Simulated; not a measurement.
System: TmN (rock salt type), 2 atoms in the cell.

Computed with PBE, all-electron LAPW, point nucleus.

k-mesh 8×8×8 Γ-centred; Fermi–Dirac smearing of 0.1 eV; no spin polarisation; no spin–orbit coupling.

```
CELL_PARAMETERS angstrom
0.00000 2.40450 2.40450
2.40450 0.00000 2.40450
2.40450 2.40450 0.00000
ATOMIC_POSITIONS crystal
Tm 0.00000 0.00000 0.00000
N 0.50000 0.50000 0.50000
```

**Question.** Would the cell expand or shrink if it were free to relax?

**Answer.** The pressure is 0.36 GPa, so at these settings the cell is compressed and would expand.

The k-mesh is modest, so these values aren't fully converged in k. The open f shell is treated without spin here, so this is a model state and not the ground state.
